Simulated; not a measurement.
# ThH2 (I4/mmm): a single-point run

Aim: a sound single-point run of ThH2 (I4/mmm). The structure is shown as the input types it.

Method: DFT PBE, scalar-relativistic, plane waves, PAW.

21 further runs of the same task are left out: 21 set aside as unsound or not needed.

### Step 1. The structure to begin with

The structure is tetragonal, space group I4/mmm (No. 139). The conventional cell has a = 4.100 Å, b = 4.100 Å, c = 5.030 Å, α = 90.00°, β = 90.00°, γ = 90.00°. Th (site symmetry 4/mmm) is surrounded by 8 H at 2.40 Å. H (site symmetry -4m2) has 4 Th at 2.40 Å as nearest neighbours.

As a file:

```
Th H
1.0
    -2.05000    2.05000    2.51500
     2.05000   -2.05000    2.51500
     2.05000    2.05000   -2.51500
Th H
1 2
Direct
  0.00000 0.00000 0.00000
  0.75000 0.25000 0.50000
  0.25000 0.75000 0.50000
```

### Step 2. The calculation

File input.yaml:

```yaml
crystal:
  lattice:
    - [-2.0500008082, 2.0500008082, 2.5150009914]
    - [2.0500008082, -2.0500008082, 2.5150009914]
    - [2.0500008082, 2.0500008082, -2.5150009914]
  atoms:
    - { symbol: Th, position: [0.0, 0.0, 0.0] }
    - { symbol: H, position: [0.75, 0.25, 0.5] }
    - { symbol: H, position: [0.25, 0.75, 0.5] }
basis:
  ecutwfc: 420
  ecutrho_ratio: 4
kpoints:
  mp_grid: { grid: [8, 8, 8] }
hamiltonian:
  xc: pbe
scf:
  occupations: { method: fixed }
  max_iter: 100
output:
  forces: true
  stress: true
```

Run with:

```console
$ dft run input.yaml --threads 4 --pin off --max-ram 6144MiB --backend cpu --events-out ev --progress --plain --runs-dir out
```

What happens when this is run?

The run converged and reported no error, with warnings (band overlap at count, metallic iterate, unresolved pair at count). Its log warns: «a fill by count may have filled part of one level: at k-index 0 the highest filled band, 12.431621 eV, and the lowest empty band, 12.431621 eV, stand 0.000e0 eV apart ...»

In the input, scf.occupations.method is fixed; scf.occupations.width is missing. The risk: fixed occupations where they can't hold. It still converged here, which does not make the setting sound.

Run again and compare: set scf.occupations.method to gaussian and scf.occupations.width to 0.05.

Of two timed runs behind this (inputs of 3 atoms), the shorter took 0.7 s of wall time and the longer 1.1 s, on 4 threads of Arm Neoverse V1. Of these: PBE single point, 1.1 s. The hosts were shared with other jobs. The program was a development build.
